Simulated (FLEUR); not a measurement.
## free-standing triangular Ni monolayer, spacing 2.778 A: anisotropy and exchange couplings by force theorems

Aim: the anisotropy and exchange couplings of free-standing triangular Ni monolayer, spacing 2.778 A from single passes in the potential of one collinear state.

Main program and level: FLEUR MaX-R8.1; PBE; all-electron FLAPW film, Dirac cores, scalar-relativistic bands.

## Step 1: Starting point

The cell holds 1 atom: 1 Ni. Its edges and angles: a = 2.778 Å, b = 2.778 Å, c = 14.000 Å, α = 90.0°, β = 90.0°, γ = 120.0°. Model lattice. Vacuum lies along c.

## Step 2: Reference state

The force theorems are single passes in this state's potential, so it has to be converged first.

No symmetry is used, so that later steps may turn the spins freely; k and −k are joined. FLEUR takes the sheet as a true film: the images along c are dropped, heights are typed in bohr, and the vacuum on both sides is semi-infinite. inpgen writes inp.xml from crystal.txt; cutoffs, mixing, functional, smearing and local orbitals are then set in the file. The k list scf (kpts.xml, not shown) is a Γ-centred 12×12×1 mesh; where the ranks do not divide the number of points, some are split in two of half the weight.

The input, inp.xml:

```
<?xml version="1.0" encoding="UTF-8" standalone="no"?>
<fleurInput fleurInputVersion="0.39">
   <comment>
      Ni
   </comment>
   <calculationSetup>
      <cutoffs Kmax="3.6" Gmax="10.8" GmaxXC="10.8" numbands="0"/>
      <scfLoop itmax="120" minDistance="0.00002" maxIterBroyd="15" imix="Anderson" alpha="0.03" precondParam="0.0" spinf="2.0" sdNocoIR="T"/>
      <coreElectrons ctail="F" frcor="F" kcrel="0" coretail_lmax="0"/>
      <xcFunctional name="pbe" relativisticCorrections="F"/>
      <magnetism jspins="2" l_noco="F" l_ss="F">
         <qss>0.0 0.0 0.0</qss>
         <mtNocoParams l_mperp="F" l_mtNocoPot="F" l_relaxSQA="F" mag_mixing_scheme="0" mix_RelaxWeightOffD="1.0" l_constrained="F" mix_constr="1.0"/>
         <sourceFreeMag l_sourceFree="F" l_scaleMag="F" mag_scale="1.0"/>
      </magnetism>
      <soc l_soc="F" theta="0.0" phi="0.0" spav="F"/>
      <expertModes spex="0" secvar="F"/>
      <geometryOptimization l_f="F" forcealpha="1.0" forcemix="BFGS" epsdisp="0.00001" epsforce="0.00001"/>
      <ldaU l_linMix="F" mixParam="0.05" spinf="1.0"/>
   </calculationSetup>
   <cell>
      <bzIntegration valenceElectrons="18.0" mode="hist" fermiSmearingEnergy="0.00110248">
         <kPointListSelection listName="scf"/>
         <xi:include xmlns:xi="http://www.w3.org/2001/XInclude" href="kpts.xml"> </xi:include>
      </bzIntegration>
      <xi:include xmlns:xi="http://www.w3.org/2001/XInclude" href="sym.xml"> </xi:include>
      <filmLattice scale="1.0" dVac="5.78" dTilda="8.28">
         <bravaisMatrixFilm>
            <row-1>    5.2496596414113785    -0.0000001084324850</row-1>
            <row-2>   -2.6248297267957494     4.5463386649093369</row-2>
         </bravaisMatrixFilm>
         <vacuumEnergyParameters vacuum="1" spinUp="-.25" spinDown="-.25"/>
         <vacuumEnergyParameters vacuum="2" spinUp="-.25" spinDown="-.25"/>
      </filmLattice>
   </cell>
   <atomSpecies>
      <species name="Nickel (Ni1.000" element="Ni" atomicNumber="28">
         <mtSphere radius="2.49" gridPoints="823" logIncrement="0.015"/>
         <atomicCutoffs lmax="10" lnonsphr="8"/>
         <electronConfig flipSpins="F">
            <coreConfig>(1s1/2) (2s1/2) (2p1/2) (2p3/2)</coreConfig>
            <valenceConfig>(3s1/2) (3p1/2) (3p3/2) (4s1/2) (3d3/2) (3d5/2)</valenceConfig>
            <stateOccupation state="(3d3/2)" spinUp="1.6" spinDown="1.6"/>
            <stateOccupation state="(3d5/2)" spinUp="2.9" spinDown="1.9"/>
         </electronConfig>
         <energyParameters s="4" p="4" d="3" f="4"/>
         <lo type="SCLO" l="0" n="3" eDeriv="0"/>
         <lo type="SCLO" l="1" n="3" eDeriv="0"/>
      </species>
   </atomSpecies>
   <atomGroups>
      <atomGroup species="Nickel (Ni1.000">
         <filmPos label="                   1">.0000000000 .0000000000 .0000000000</filmPos>
         <force calculate="T" relaxXYZ="TTT"/>
         <nocoParams  alpha="0.0" beta="0.0"/>
      </atomGroup>
   </atomGroups>
   <output dos="F" band="F" slice="F">
      <bandDOS minEnergy="-.5*Htr" maxEnergy="0.5*Htr" sigma="0.015" storeEVData="T"/>
      <plotting iplot="0" polar="F">
         <plot TwoD="T" vec1="  1.0  0.0  0.0" vec2="  0.0  1.0  0.0" vec3="  0.0  0.0  1.0" zero="  0.0  0.0 -0.5" file="plot"/>
      </plotting>
      <moessbauerParams electricFieldGradient="F" isomerShift="F" coreHyperfine="F" valenceHyperfine="F"/>
   </output>
</fleurInput>
```

The input, crystal.txt:

```
Ni
&input film=T cartesian=F /
2.77800024727  -0.00000005738  0.00000000000
-1.38900007394  2.40581881455  0.00000000000
0.00000000000  0.00000000000  1.00000000000
1.8897261246
1.0 1.0 1.0

1
28 0.00000000000  0.00000000000  0.00000000000 : 1.000

&kpt div1=12 div2=12 div3=1 gamma=T /
```

Command:

```sh
$ OMP_NUM_THREADS=1 inpgen -f crystal.txt -nosym -noco > inpgen.log  # inp.xml is then edited as shown
$ OMP_NUM_THREADS=1 mpirun -n 2 fleur_MPI > fleur.log
```

What it wrote:

```text
Welcome to FLEUR        (www.flapw.de)
      MaX-Release 8.1          (www.max-centre.eu)

 ========== k-point set info ==========
 Selected k-point list: scf
 k-point list type: mesh
 0 x 0 x 0
 Number of k points: 74

 ------------Calculation Setup---------------------------
 Number of MPI-tasks      :            2
 Number of PE/node        :            2
 Number of OMP-threads    :            1
 k-points in parallel     :            2
 pe's per k-point         :            1
 No of k-point loops      :           37
 Eigenvalue solver        :       lapack
 Number of basis functions:          168
 Approximate size of matrices (H+S) per k-point:         0.001 GB
 --------------------------------------------------------
 Complex matrix made real
 Complex matrix made real
 Iteration:     1   Distance:      30.61385962 me/bohr^3
 Iteration:     2   Distance:      22.57387403 me/bohr^3
 Iteration:     3   Distance:      10.11391908 me/bohr^3
 Iteration:     4   Distance:       7.88738965 me/bohr^3
 Iteration:     5   Distance:       7.96998659 me/bohr^3
 Iteration:     6   Distance:       5.05851086 me/bohr^3
 Iteration:     7   Distance:       7.40192417 me/bohr^3
 Iteration:     8   Distance:       4.03623419 me/bohr^3
 Iteration:     9   Distance:       6.85456535 me/bohr^3
 Iteration:    10   Distance:       3.34395446 me/bohr^3
 Iteration:    11   Distance:       1.05350035 me/bohr^3
 Iteration:    12   Distance:       1.10179421 me/bohr^3
 Iteration:    13   Distance:       0.54364408 me/bohr^3
 Iteration:    14   Distance:       0.82622267 me/bohr^3
 Iteration:    15   Distance:       0.10926726 me/bohr^3
 Iteration:    16   Distance:       0.11110093 me/bohr^3
 Iteration:    17   Distance:       0.09010475 me/bohr^3
 Iteration:    18   Distance:       0.07988788 me/bohr^3
 Iteration:    19   Distance:       0.07377401 me/bohr^3
 Iteration:    20   Distance:       0.02687187 me/bohr^3
 Iteration:    21   Distance:       0.05882607 me/bohr^3
 Iteration:    22   Distance:       0.09838079 me/bohr^3
 Iteration:    23   Distance:       0.00551161 me/bohr^3
 Iteration:    24   Distance:       0.01053851 me/bohr^3
 Iteration:    25   Distance:       0.00120634 me/bohr^3
 Iteration:    26   Distance:       0.00009115 me/bohr^3
 Iteration:    27   Distance:       0.00007234 me/bohr^3
 Iteration:    28   Distance:       0.00000589 me/bohr^3

 ********************************************************************
 Run finished successfully
 Stop message:
   all done
 ********************************************************************

--- out.xml (last complete iteration) ---
<iteration numberForCurrentRun="   28" overallNumber="   28">
         <energyParameters units="Htr">
            <atomicEP atomType="1" spin="1" branch="4s" branchLowest="-3.97" branchHighest="0.80" value="-0.2186440610"/>
            <atomicEP atomType="1" spin="1" branch="4p" branchLowest="-2.51" branchHighest="1.34" value="-0.0599905008"/>
            <atomicEP atomType="1" spin="1" branch="3d" branchLowest="-9.99" branchHighest="-0.17" value="-0.2329675746"/>
            <atomicEP atomType="1" spin="1" branch="4f" branchLowest="-9.99" branchHighest="2.70" value="0.2726334597"/>
            <loAtomicEP atomType="1" spin="1" branch="3s" branchLowest="-35.95" branchHighest="-3.97" value="-3.9721787333"/>
            <loAtomicEP atomType="1" spin="1" branch="3p" branchLowest="-30.90" branchHighest="-2.51" value="-2.5174677322"/>
            <vacuumEP vacuum="1" spin="1" vzIR="-0.2011679638" vzInf="0.0000000000" value="-0.2500000000"/>
            <vacuumEP vacuum="2" spin="1" vzIR="-0.2011679640" vzInf="-0.0000000002" value="-0.2500000002"/>
            <atomicEP atomType="1" spin="2" branch="4s" branchLowest="-3.93" branchHighest="0.82" value="-0.2192798493"/>
            <atomicEP atomType="1" spin="2" branch="4p" branchLowest="-2.47" branchHighest="1.36" value="-0.0641793734"/>
            <atomicEP atomType="1" spin="2" branch="3d" branchLowest="-9.99" branchHighest="-0.13" value="-0.2004374263"/>
            <atomicEP atomType="1" spin="2" branch="4f" branchLowest="-9.99" branchHighest="2.72" value="0.2658680518"/>
            <loAtomicEP atomType="1" spin="2" branch="3s" branchLowest="-35.93" branchHighest="-3.93" value="-3.9317973403"/>
            <loAtomicEP atomType="1" spin="2" branch="3p" branchLowest="-30.89" branchHighest="-2.47" value="-2.4780667560"/>
            <vacuumEP vacuum="1" spin="2" vzIR="-0.2053003367" vzInf="0.0000000000" value="-0.2500000000"/>
            <vacuumEP vacuum="2" spin="2" vzIR="-0.2053003369" vzInf="-0.0000000002" value="-0.2500000002"/>
         </energyParameters>
         <bandgap value="0.0000000007" units="eV"/>
         <sumValenceSingleParticleEnergies value="-25.1845781312" units="Htr"/>
         <FermiEnergy value="-0.1861934821" units="Htr"/>
         <valenceDensity>
            <mtCharges spin="1">
               <mtCharge atomType="1" total="8.9590371" s="1.2266441" p="3.0764556" d="4.6508574" f="0.0037625"/>
            </mtCharges>
            <mtCharges spin="2">
               <mtCharge atomType="1" total="8.0487095" s="1.2378969" p="3.0986549" d="3.7067030" f="0.0041360"/>
            </mtCharges>
            <spinDependentCharge spin="1" total="9.4236112" interstitial="0.4028391" mtSpheres="8.9590371" vacuum1="0.0308675" vacuum2="0.0308675"/>
            <spinDependentCharge spin="2" total="8.5763890" interstitial="0.4549619" mtSpheres="8.0487095" vacuum1="0.0363588" vacuum2="0.0363588"/>
            <totalCharge value="18.0000001674"/>
         </valenceDensity>
         <coreStates atomType="     1" atomicNumber=" 28" spin="1" kinEnergy="    677.1840452447" eigValSum="   -430.2780934140" lostElectrons=" 0.000000">
            <state n="1" l="0" j="0.5" energy="-301.6047241419" weight="1.0000000000"/>
            <state n="2" l="0" j="0.5" energy="-35.9465840169" weight="1.0000000000"/>
            <state n="2" l="1" j="0.5" energy="-31.3372230693" weight="1.0000000000"/>
            <state n="2" l="1" j="1.5" energy="-30.6947810929" weight="2.0000000000"/>
         </coreStates>
         <coreStates atomType="     1" atomicNumber=" 28" spin="2" kinEnergy="    677.3797847700" eigValSum="   -430.2133956720" lostElectrons=" 0.000000">
            <state n="1" l="0" j="0.5" energy="-301.6048574456" weight="1.0000000000"/>
            <state n="2" l="0" j="0.5" energy="-35.9266441510" weight="1.0000000000"/>
            <state n="2" l="1" j="0.5" energy="-31.3225889841" weight="1.0000000000"/>
            <state n="2" l="1" j="1.5" energy="-30.6796525457" weight="2.0000000000"/>
         </coreStates>
         <allElectronCharges>
            <spinDependentCharge spin="1" total="14.4236112" interstitial="0.4028391" mtSpheres="13.9590371" vacuum1="0.0308675" vacuum2="0.0308675"/>
            <spinDependentCharge spin="2" total="13.5763890" interstitial="0.4549619" mtSpheres="13.0487095" vacuum1="0.0363588" vacuum2="0.0363588"/>
            <totalCharge value="28.0000001676"/>
         </allElectronCharges>
         <magneticMomentsInMTSpheres units="muBohr">
            <globalMagMoment atomType="1" vec="0.00000   0.00000   0.91033"/>
            <localMagMoment atomType="1" vec="0.00000   0.00000   0.91033"/>
         </magneticMomentsInMTSpheres>
         <moessbauerParams unitsHFF="kG" unitsIS="e/bohr^3" unitsEFG="Htr/bohr^2">
         </moessbauerParams>
         <totalEnergy value="    -1520.7624407110" units="Htr">
            <sumOfEigenvalues value="     -885.6760672173">
               <coreElectrons value="-860.4914890860"/>
               <valenceElectrons value="-25.1845781312"/>
            </sumOfEigenvalues>
            <densityCoulombPotentialIntegral value="-2347.9879855098"/>
            <densityEffectivePotentialIntegral value="-2430.4601720587"/>
            <chargeDenXCDenIntegral value="-63.4951253795"/>
            <FockExchangeEnergyValence value="0.0000000000"/>
            <FockExchangeEnergyCore value="0.0000000000"/>
            <atomTypeDependentContributions atomType="1">
               <electronNucleiInteractionDifferentMTs value="1824.0805471491"/>
               <MadelungTerm value="-3.9768802689"/>
            </atomTypeDependentContributions>
            <tkbTimesEntropy value="0.0006854289"/>
            <freeEnergy value="-1520.7631261398"/>
            <extrapolationTo0K value="-1520.7627834254"/>
         </totalEnergy>
         <densityConvergence units="me/bohr^3">
            <chargeDensity spin="1" distance="0.0000010498"/>
            <chargeDensity spin="2" distance="0.0000054066"/>
            <overallChargeDensity distance="0.0000051021"/>
            <spinDensity distance="0.0000058852"/>
         </densityConvergence>
      </iteration>
```

Elapsed: 86 s, on 2 MPI ranks of Arm Neoverse V1, shared host; peak memory 0.37 GiB.

Read from the output:

```yaml
free_energy: -41382.0728 eV
program_s_band_gap_on_this_mesh_in_a_metal_only_a_level_spacing: 7.00e-10 eV
magnetization: 0.8472 μB
final_state: ferromagnetic
largest_moment: 0.9103 μB
```

After 28 cycles the largest moment stands at 0.910 μB.

## Step 3: Anisotropy by the force theorem, rung 1

Anisotropy is a small difference, so it is taken from sums over occupied states at a frozen potential, where most errors cancel.

One pass with spin–orbit coupling for each direction, from the saved density. Inversion lets half of the mesh serve, which the program's warning doesn't know. The k list mae (kpts.xml, not shown) is a Γ-centred 19×19×1 mesh.

Edit inp.xml of step 2 so:

```diff
@@ -6,4 +6,4 @@
    <calculationSetup>
-      <cutoffs Kmax="3.6" Gmax="10.8" GmaxXC="10.8" numbands="0"/>
-      <scfLoop itmax="120" minDistance="0.00002" maxIterBroyd="15" imix="Anderson" alpha="0.03" precondParam="0.0" spinf="2.0" sdNocoIR="T"/>
+      <cutoffs Kmax="3.6" Gmax="10.8" GmaxXC="10.8" numbands="26"/>
+      <scfLoop itmax="1" minDistance="0.00002" maxIterBroyd="15" imix="Anderson" alpha="0.03" precondParam="0.0" spinf="2.0" sdNocoIR="T"/>
       <coreElectrons ctail="F" frcor="F" kcrel="0" coretail_lmax="0"/>
@@ -15,3 +15,3 @@
       </magnetism>
-      <soc l_soc="F" theta="0.0" phi="0.0" spav="F"/>
+      <soc l_soc="T" theta="0.0" phi="0.0" spav="F"/>
       <expertModes spex="0" secvar="F"/>
@@ -22,3 +22,3 @@
       <bzIntegration valenceElectrons="18.0" mode="hist" fermiSmearingEnergy="0.00110248">
-         <kPointListSelection listName="scf"/>
+         <kPointListSelection listName="mae"/>
          <xi:include xmlns:xi="http://www.w3.org/2001/XInclude" href="kpts.xml"> </xi:include>
@@ -64,2 +64,5 @@
    </output>
+   <forceTheorem>
+      <MAE theta="0.0 1.5707963 1.5707963 0.5235988 1.0471976" phi="0.0 0.0 1.5707963 0.0 0.0"/>
+   </forceTheorem>
 </fleurInput>
```

Command:

```sh
$ OMP_NUM_THREADS=1 mpirun -n 2 fleur_MPI -warn_only > fleur.log
```

What it wrote:

```text
[banner, memory and clock lines left out]
Welcome to FLEUR        (www.flapw.de)
      MaX-Release 8.1          (www.max-centre.eu)
 numbands is too small. Setting parameter to default value.
 changed numbands (input%neig) to           30
 numbands is too small. Setting parameter to default value.
 changed numbands (input%neig) to           30
************FLEUR-Warning*****************
Error message: k-point set is not compatible to missing time-reversal symmetry in calculation.
Error occurred in subroutine: gen_bz
Error from PE:0/2
*****************************************

 ========== k-point set info ==========
 Selected k-point list: mae
 k-point list type: mesh
 0 x 0 x 0
 Number of k points: 182

 [... set-up left out ...]
 ********************************************************************
 Run finished successfully
 Stop message:
   Forcetheorem MAE
 ********************************************************************

--- out.xml (force theorem) ---
<Forcetheorem_MAE Angles="5" units="Htr">
            <Angle theta="0.0000000" phi="0.0000000" ev-sum="-25.185191244"/>
            <Angle theta="1.5707963" phi="0.0000000" ev-sum="-25.185420177"/>
            <Angle theta="1.5707963" phi="1.5707963" ev-sum="-25.185419951"/>
            <Angle theta="0.5235988" phi="0.0000000" ev-sum="-25.185252394"/>
            <Angle theta="1.0471976" phi="0.0000000" ev-sum="-25.185366475"/>
         </Forcetheorem_MAE>
```

Run time: 19 s. Hardware: 2 MPI ranks; peak memory 0.21 GiB; 38 s of CPU time.

Anisotropy energies, by row:

```tsv
axis	x	y	z	band energy less the first axis' (meV a cell)
z	0	0	1	0
x	1	0	0	-6.23
y	0	1	0	-6.223
30 degrees from z toward x	0.5	0	0.866	-1.664
60 degrees from z toward x	0.866	0	0.5	-4.768
```

Shape anisotropy is not in these numbers.

## Step 4: Energy against the direction of the moments, rung 2

A second rung shows how far the first can be trusted.

The k list mae (kpts.xml, not shown) is a Γ-centred 27×27×1 mesh.

Edit inp.xml of step 3 so:

```diff
@@ -6,3 +6,3 @@
    <calculationSetup>
-      <cutoffs Kmax="3.6" Gmax="10.8" GmaxXC="10.8" numbands="26"/>
+      <cutoffs Kmax="3.6" Gmax="10.8" GmaxXC="10.8" numbands="46"/>
       <scfLoop itmax="1" minDistance="0.00002" maxIterBroyd="15" imix="Anderson" alpha="0.03" precondParam="0.0" spinf="2.0" sdNocoIR="T"/>
```

What it wrote:

```text
[banner, memory and clock lines left out]
Welcome to FLEUR        (www.flapw.de)
      MaX-Release 8.1          (www.max-centre.eu)
************FLEUR-Warning*****************
Error message: k-point set is not compatible to missing time-reversal symmetry in calculation.
Error occurred in subroutine: gen_bz
Error from PE:0/2
*****************************************

 ========== k-point set info ==========
 Selected k-point list: mae
 k-point list type: mesh
 0 x 0 x 0
 Number of k points: 366

 [... set-up left out ...]
 ********************************************************************
 Run finished successfully
 Stop message:
   Forcetheorem MAE
 ********************************************************************

--- out.xml (force theorem) ---
<Forcetheorem_MAE Angles="5" units="Htr">
            <Angle theta="0.0000000" phi="0.0000000" ev-sum="-25.185296571"/>
            <Angle theta="1.5707963" phi="0.0000000" ev-sum="-25.185527316"/>
            <Angle theta="1.5707963" phi="1.5707963" ev-sum="-25.185526902"/>
            <Angle theta="0.5235988" phi="0.0000000" ev-sum="-25.185359376"/>
            <Angle theta="1.0471976" phi="0.0000000" ev-sum="-25.185474142"/>
         </Forcetheorem_MAE>
```

It took 46 s on 2 MPI ranks; peak memory 0.33 GiB.

Anisotropy energies, by row:

```tsv
axis	x	y	z	band energy less the first axis' (meV a cell)
z	0	0	1	0
x	1	0	0	-6.279
y	0	1	0	-6.268
30 degrees from z toward x	0.5	0	0.866	-1.709
60 degrees from z toward x	0.866	0	0.5	-4.832
```

(Part 1 of 2 ends here.)

[Logs and program files are shortened in this print: banners, set-up blocks, solver, clock and traceback lines can be left out without a mark of their own.]

[Logs are printed without paths, hosts, clocks, repeated set-up lines and the standing remarks that a program may print on its own settings, such as how far it seeks lower states.]

[Hosts, paths, dates, database ids (printed as entryN), source tags and the programs' standing remarks are cut or masked in the printed files.]

[Where a cell is said to come from a database of computed structures, the database is the Materials Project.]
